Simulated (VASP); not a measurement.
# Si3Ge5 (Cmm2) in VASP: further runs, part 2 of 2

VASP 6.6.1.

### 3 Relaxation of cell and atoms, PBEsol

INCAR

```
ALGO     = Normal         # electronic algorithm
EDIFF    = 1E-7           # SCF threshold, eV
EDIFFG   = -0.005         # ionic threshold
ENCUT    = 600            # plane-wave cutoff, eV
GGA      = PS             # functional
IBRION   = 2              # ionic algorithm
ISIF     = 3              # what is computed and relaxed
ISMEAR   = 0              # smearing method
KPAR     = 4            
LASPH    = True           # aspherical terms in the spheres
LCHARG   = False          # write CHGCAR
LREAL    = False          # projectors in reciprocal space
LWAVE    = False          # write WAVECAR
NELM     = 80             # most SCF steps
NSW      = 90             # ionic steps
PREC     = Accurate       # precision mode
SIGMA    = 0.03           # smearing width, eV
```

KPOINTS

```
k-points
0
Gamma
  6 6 6
```

POSCAR

```
Si3Ge5                                  
1.0
    5.5742249699      0.0000997218      0.0000000000
   -0.0000997218     -5.5742249699      0.0000000000
   -0.0000000000      0.0000000000     -5.5737841883
  Ge              Si            
     5     3
Direct
     0.7500000000000000    0.7500000000000000    0.7442359786384762
     0.2500000000000000    0.2500000000000000    0.7442359786384762
     0.2500000000000000    0.7500000000000000    0.2558387547806446
     0.5028602388146364    0.0028602388146365    0.0028141751313993
     0.9971397611853636    0.4971397611853635    0.0028141751313993
     0.7500000000000000    0.2500000000000000    0.2553113945895190
     0.9974048363221221    0.0025951636778781    0.4973747715450427
     0.5025951636778779    0.4974048363221219    0.4973747715450427
```

Potentials or basis: VASP PAW PBE potentials, release 64 (Ge_d, Si).

Run with:

```console
$ cat potpaw_PBE.64/Ge_d/POTCAR potpaw_PBE.64/Si/POTCAR > POTCAR
$ mpirun -np 4 vasp_std > vasp.out
```

OUTCAR:

```text
EDIFF = 1E-7
   EDIFFG = -0.005
   ENCUT = 600
   GGA = PS
   IBRION = 2
   ISIF = 3
   ISMEAR = 0
   LASPH = True
   LREAL = False
   NELM = 80
   NSW = 90
   PREC = Accurate

 ion  position               nearest neighbor table
   1  0.750  0.750  0.744-   7 2.40   8 2.40   4 2.44   5 2.44
   2  0.250  0.250  0.744-   7 2.40   8 2.40   4 2.44   5 2.44
   3  0.250  0.750  0.256-   7 2.40   8 2.40   4 2.44   5 2.44
   4  0.503  0.003  0.003-   6 2.40   2 2.44   1 2.44   3 2.44
   5  0.997  0.497  0.003-   6 2.40   2 2.44   1 2.44   3 2.44
   6  0.750  0.250  0.255-   7 2.37   8 2.37   4 2.40   5 2.40
   7  0.997  0.003  0.497-   6 2.37   2 2.40   1 2.40   3 2.40
   8  0.503  0.497  0.497-   6 2.37   2 2.40   1 2.40   3 2.40

  LATTYP: Found a base centered orthorhombic cell.
 ALAT       =     7.8830035242
 B/A-ratio  =     1.0000357803
 C/A-ratio  =     0.7070635160

  Lattice vectors:

 A1 = (   5.5742249699,   0.0000997218,   0.0000000000)
 A2 = (  -0.0000997218,  -5.5742249699,   0.0000000000)
 A3 = (   0.0000000000,   0.0000000000,  -5.5737841883)

Analysis of symmetry for initial positions (statically):
=====================================================================
 Subroutine PRICEL returns:
 Original cell was already a primitive cell.

 Routine SETGRP: Setting up the symmetry group for a
 base centered orthorhombic supercell.

 Subroutine GETGRP returns: Found  4 space group operations
 (whereof  2 operations were pure point group operations)
 out of a pool of  8 trial point group operations.

The static configuration has the point symmetry C_1h.
 The point group associated with its full space group is C_2v.

Analysis of symmetry for dynamics (positions and initial velocities):
=====================================================================
 Subroutine PRICEL returns:
 Original cell was already a primitive cell.

 Routine SETGRP: Setting up the symmetry group for a
 base centered orthorhombic supercell.

 Subroutine GETGRP returns: Found  4 space group operations
 (whereof  2 operations were pure point group operations)
 out of a pool of  8 trial point group operations.

The dynamic configuration has the point symmetry C_1h.
 The point group associated with its full space group is C_2v.

 Subroutine INISYM returns: Found  4 space group operations
 (whereof  2 operations are pure point group operations),
 and found     1 'primitive' translations

----------------------------------------------------------------------------------------

                                     Primitive cell

  volume of cell :     173.1885

  direct lattice vectors                    reciprocal lattice vectors
     5.574224970  0.000099722  0.000000000     0.179397137 -0.000003209  0.000000000
    -0.000099722 -5.574224970  0.000000000     0.000003209 -0.179397137  0.000000000
     0.000000000  0.000000000 -5.573784188     0.000000000  0.000000000 -0.179411324

  length of vectors
     5.574224971  5.574224971  5.573784188     0.179397137  0.179397137  0.179411324

  position of ions in fractional coordinates (direct lattice)
     0.750000000  0.750000000  0.744235979
     0.250000000  0.250000000  0.744235979
     0.250000000  0.750000000  0.255838755
[... 47 lines left out ...]
  0.333333  0.000000  0.000000      4.000000
  0.500000 -0.000000  0.000000      2.000000
  0.166667  0.166667  0.000000      2.000000
  0.333333  0.166667  0.000000      4.000000
[... 16 lines left out ...]
  0.333333  0.333333  0.166667      4.000000
  0.500000  0.333333  0.166667      8.000000
 [... further k-points ...]
   k-points           NKPTS =     52   k-points in BZ     NKDIM =     52   number of bands    NBANDS=     49
   number of dos      NEDOS =    301   number of ions     NIONS =      8
   total plane-waves  NPLWV = 110592
   dimension x,y,z NGX =    48 NGY =   48 NGZ =   48
   dimension x,y,z NGXF=    96 NGYF=   96 NGZF=   96
   ions per type =               5   3
   NGX,Y,Z   is equivalent  to a cutoff of  14.32, 14.32, 14.32 a.u.
   NGXF,Y,Z  is equivalent  to a cutoff of  28.63, 28.63, 28.63 a.u.
 SYSTEM =  unknown system
   PREC   = accura    normal or accurate (medium, high low for compatibility)
   ISTART =      0    job   : 0-new  1-cont  2-samecut
   ICHARG =      2    charge: 1-file 2-atom 10-const
   ISPIN  =      1    spin polarized calculation?
   LNONCOLLINEAR =      F non collinear calculations
   LSORBIT =      F    spin-orbit coupling
   LASPH  =      T    aspherical Exc in radial PAW
   ENCUT  =  600.0 eV  44.10 Ry    6.64 a.u.  11.13 11.13 11.13*2*pi/ulx,y,z
   NELM   =     80;   NELMIN=  2; NELMDL= -5     # of ELM steps
   EDIFF  = 0.1E-06   stopping-criterion for ELM
   LREAL  =      F    real-space projection
   EDIFFG = -.5E-02   stopping-criterion for IOM
   NSW    =     90    number of steps for IOM
   IBRION =      2    ionic relax: 0-MD 1-quasi-New 2-CG
   NFREE  =      1    steps in history (QN), initial steepest desc. (CG)
   ISIF   =      3    stress and relaxation
   ISYM   =      2    0-nonsym 1-usesym 2-fastsym
   POTIM  = 0.5000    time-step for ionic-motion
   TEBEG  =    0.0;   TEEND  =   0.0 temperature during run
   PSTRESS=    0.0 pullay stress
   NELECT =      82.0000    total number of electrons
   NUPDOWN=      -1.0000    fix difference up-down
   EMIN   =  10.00;   EMAX   =-10.00  energy-range for DOS
   EFERMI =   0.00;   METHOD = LEGACY
   ISMEAR =     0;   SIGMA  =   0.03  broadening in eV -4-tet -1-fermi 0-gaus
   EFERMI_NEDOS =   21; number of points for ismear=-14 and -15
   IALGO  =     38    algorithm
   IMIX   =      4    mixing-type and parameters
     AMIX     =   0.40;   BMIX     =  1.00
     AMIX_MAG =   1.60;   BMIX_MAG =  1.00
  volume/ion in A,a.u.               =      21.65       146.09
  Fermi-wavevector in a.u.,A,eV,Ry     =   1.275968  2.411230 22.151564  1.628094
  Thomas-Fermi vector in A             =   2.408650
   LORBIT       =      0    0 simple, 1 ext, 2 COOP (PROOUT), +10 PAW based schemes
   GGA     = PS    functional components
   LHFCALC =     F    Hartree Fock is set to
   AEXX    =    0.0000 exact exchange contribution
   IVDW    =     0    specifies the selected vdW correction
   LEPSILON=     F    determine dielectric tensor
   LRPA    =     F    only Hartree local field effects (RPA)
 conjugate gradient relaxation of ions
 non-spin polarized calculation
 Gauss-broadening in eV      SIGMA  =   0.03
  energy-cutoff  :      600.00
  volume of cell :      173.19
 maximum number of plane-waves:      5832
 NGX is ok and might be reduce to    48
   NGX = 23   NGY = 23   NGZ = 23

--------------------------------------- Ionic step        1  -------------------------------------------

 number of electron      82.0000008 magnetization

 Free energy of the ion-electron system (eV)
  ---------------------------------------------------
  ext. energy  EPLUGINS =         0.00000000
  ---------------------------------------------------
  free energy    TOTEN  =       -41.83871554 eV

  energy without entropy =      -41.83871554  energy(sigma->0) =      -41.83871554

------------------------ aborting loop because EDIFF is reached ----------------------------------------

  FORCE on cell =-STRESS in cart. coord.  units (eV):
  Direction    XX          YY          ZZ          XY          YZ          ZX
  --------------------------------------------------------------------------------------
  -------------------------------------------------------------------------------------
  Total       -0.0328351     -0.0328351     -0.0336323     -0.0477102      0.0000000      0.0000000
  in kB       -0.3037593     -0.3037593     -0.3111345     -0.4413702      0.0000000      0.0000000
  external PRESSURE =      -0.3062177 kB  Pullay stress =       0.0000000 kB
[... 197 lines left out ...]
--------------------------------------- Ionic step        6  -------------------------------------------

 number of electron      82.0000008 magnetization

 Free energy of the ion-electron system (eV)
  ---------------------------------------------------
  ext. energy  EPLUGINS =         0.00000000
  ---------------------------------------------------
  free energy    TOTEN  =       -41.83873957 eV

  energy without entropy =      -41.83873957  energy(sigma->0) =      -41.83873957

 E-fermi :   5.3298     XC(G=0):  -9.9387

 val. band max:        5.2014117702   @ k =   0.0000   0.0000   0.0000
 cond. band min:       5.4641585978   @ k =   0.5000   0.5000   0.5000
 fundamental gap:      0.2627468277
 Fermi energy:         5.3297984793

 k-point     1 :       0.0000    0.0000    0.0000
  band No.  band energies     occupation
      1     -19.3979      2.00000
      2     -19.3927      2.00000
      3     -19.3618      2.00000
      4     -19.3531      2.00000
      5     -19.3199      2.00000
      6     -19.3187      2.00000
[... 1237 lines left out ...]
     48       8.8092      0.00000
     49       8.9138      0.00000

 [... further k-points ...]
[... 5 lines left out ...]
  --------------------------------------------------------------------------------------
  -------------------------------------------------------------------------------------
  Total        0.0267575      0.0267575      0.0260742      0.0016408     -0.0000000      0.0000000
  in kB        0.2476724      0.2476724      0.2413483      0.0151875     -0.0000000      0.0000000
  external PRESSURE =       0.2455644 kB  Pullay stress =       0.0000000 kB
[... 23 lines left out ...]
  FREE ENERGIE OF THE ION-ELECTRON SYSTEM (eV)
  ---------------------------------------------------
  free  energy   TOTEN  =       -41.8387395674 eV

  energy  without entropy=      -41.8387395674  energy(sigma->0) =      -41.83873957

 reached required accuracy - stopping structural energy minimisation
```

It took 4 min on 4 MPI ranks of Intel Xeon 6975P-C (Granite Rapids), shared host; peak memory 0.6 GiB.

Results:

```
Free energy                            : -41.8387 eV
Relaxed volume                         : 21.64 Å³/atom
Relaxed cell                           : a = 5.573 Å, b = 5.573 Å, c = 5.573 Å, α = 90.00°, β = 90.00°, γ = 89.97°
Space group after relaxing (to 0.05 Å) : Cmm2 (No. 35)
Energy gained by relaxing              : 0.0 meV/atom
Ionic steps                            : 6
Pressure after relaxing                : 0.0 GPa
Largest force after relaxing           : 0.005 eV/Å
Band gap on the k mesh                 : 0.26 eV, indirect (least direct gap 0.37 eV)
```

Forces in eV/Å, atoms in the order of the input:
```
Ge   0.000  0.000  0.005
Ge   0.000  0.000  0.005
Ge   0.000  0.000  0.005
Ge   0.000  0.000 -0.004
Ge   0.000  0.000 -0.004
Si   0.000  0.000  0.004
Si  -0.001 -0.001 -0.005
Si   0.001  0.001 -0.005
```

Final structure:
```cif
data_structure
_symmetry_space_group_name_H-M 'P 1'
_symmetry_Int_Tables_number 1
_cell_length_a 5.5732
_cell_length_b 5.5732
_cell_length_c 5.5727
_cell_angle_alpha 90.000
_cell_angle_beta 90.000
_cell_angle_gamma 89.971
_cell_volume 173.09
loop_
_atom_site_label
_atom_site_type_symbol
_atom_site_fract_x
_atom_site_fract_y
_atom_site_fract_z
_atom_site_occupancy
Ge1 Ge 0.75000 0.75000 0.74422 1
Ge2 Ge 0.25000 0.25000 0.74422 1
Ge3 Ge 0.25000 0.75000 0.25579 1
Ge4 Ge 0.50284 0.00284 0.00282 1
Ge5 Ge 0.99716 0.49716 0.00282 1
Si1 Si 0.75000 0.25000 0.25536 1
Si2 Si 0.99737 0.00263 0.49738 1
Si3 Si 0.50263 0.49737 0.49738 1
```

Levels at points of the mesh, in eV from the valence-band top:
| k point | band 39 | band 40 | band 41 | band 42 | band 43 | band 44 |
| --- | --- | --- | --- | --- | --- | --- |
| (0.00, 0.00, 0.00) | -0.09 | -0.04 | 0.00 | 0.37 | 0.44 | 0.46 |
| (0.50, 0.00, 0.00) | -2.07 | -1.95 | -1.94 | 0.86 | 1.04 | 2.76 |
| (0.50, 0.50, 0.00) | -1.56 | -1.40 | -1.24 | 1.81 | 2.04 | 2.24 |
| (0.00, 0.00, 0.50) | -2.09 | -1.95 | -1.82 | 0.73 | 1.15 | 2.79 |
| (0.50, 0.00, 0.50) | -1.55 | -1.42 | -1.31 | 1.83 | 2.03 | 2.25 |
| (0.50, 0.50, 0.50) | -1.24 | -1.21 | -1.10 | 0.26 | 0.40 | 0.73 |

Caveat: the PAW data sets were made with another functional, which shifts forces and pressure a little. A k mesh can miss the band edges.
